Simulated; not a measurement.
Level of theory: DFT PBE, scalar-relativistic, plane waves, PAW. All cells share a 420 eV cutoff and Γ-centred k meshes spaced at most about 0.3 Å⁻¹ (about 0.25 or finer for metals, 2π included). No spin polarisation in the final relaxations.

These are static total energies at zero pressure.

Two forms of BeCd₂Te₃ were relaxed alike.

A.

```cif
data_structure
_symmetry_space_group_name_H-M 'P6/mmm'
_symmetry_Int_Tables_number 191
_cell_length_a 5.2574
_cell_length_b 5.2574
_cell_length_c 10.1115
_cell_angle_alpha 90.000
_cell_angle_beta 90.000
_cell_angle_gamma 120.000
_cell_volume 242.04
loop_
_atom_site_label
_atom_site_type_symbol
_atom_site_symmetry_multiplicity
_atom_site_Wyckoff_symbol
_atom_site_fract_x
_atom_site_fract_y
_atom_site_fract_z
_atom_site_occupancy
Be1 Be 1 a 0.00000 0.00000 0.00000 1
Cd1 Cd 2 e 0.00000 0.00000 0.76656 1
Te1 Te 2 c 0.33333 0.66667 0.00000 1
Te2 Te 1 b 0.00000 0.00000 0.50000 1
```

B.

```cif
data_structure
_symmetry_space_group_name_H-M 'P6/mmm'
_symmetry_Int_Tables_number 191
_cell_length_a 7.2319
_cell_length_b 7.2319
_cell_length_c 4.3927
_cell_angle_alpha 90.000
_cell_angle_beta 90.000
_cell_angle_gamma 120.000
_cell_volume 198.96
loop_
_atom_site_label
_atom_site_type_symbol
_atom_site_symmetry_multiplicity
_atom_site_Wyckoff_symbol
_atom_site_fract_x
_atom_site_fract_y
_atom_site_fract_z
_atom_site_occupancy
Be1 Be 1 a 0.00000 0.00000 0.00000 1
Cd1 Cd 2 c 0.66667 0.33333 0.00000 1
Te1 Te 3 g 0.00000 0.50000 0.50000 1
```

Question: Which is lower in energy, and by how much?

Answer: A is lower, by 145 meV/atom. A has space group P6/mmm (No. 191), 40.3 Å³/atom and no gap on its mesh; B has space group P6/mmm (No. 191), 33.2 Å³/atom and no gap. Counting Te atoms around Be and Cd (those within 1.25 times the shortest such distance or 1.15 times the sum of covalent radii, 1.27 where that leaves under three; the shortest distance is added where it exceeds 1.18 times the sum of covalent radii), A has Be 6 from 3.0 Å, Cd 1 and B has Be 12 from 4.2 Å, Cd 6. A holds Te–Te nets (shortest 3.04 Å); in B the shortest Te–Te distance is 3.62 Å. The lower one is the more open, so pressure narrows the difference. Even the lower one lies +0.48 eV/atom against the reference forms of the elements (uncorrected), so neither is stable at this level. Both come from invented guesses. A third cell relaxed alike, in P-3m1, lies 0.58 eV/atom below the lower of the two.

Spin–orbit coupling, which can matter for Te, is left out. Be atoms have no neighbour within bonding distance in P6/mmm at 33.2 Å³/atom, so such a cell has in effect fallen apart. Cells relaxed within their symmetry can be saddle points.

Run times: 3 of the runs behind this (PBE cell relaxation; inputs of 6 atoms) took 2.1 to 6 min of wall time each, on one thread of Intel Xeon at 2.5 GHz (Skylake/Cascade Lake). Launch command: `dft run input.yaml --threads 1 --pin off --max-ram 2560MiB --backend cpu --events-out ev --progress --plain --runs-dir out`. The hosts were shared, so the times are rough. The program was a development build.
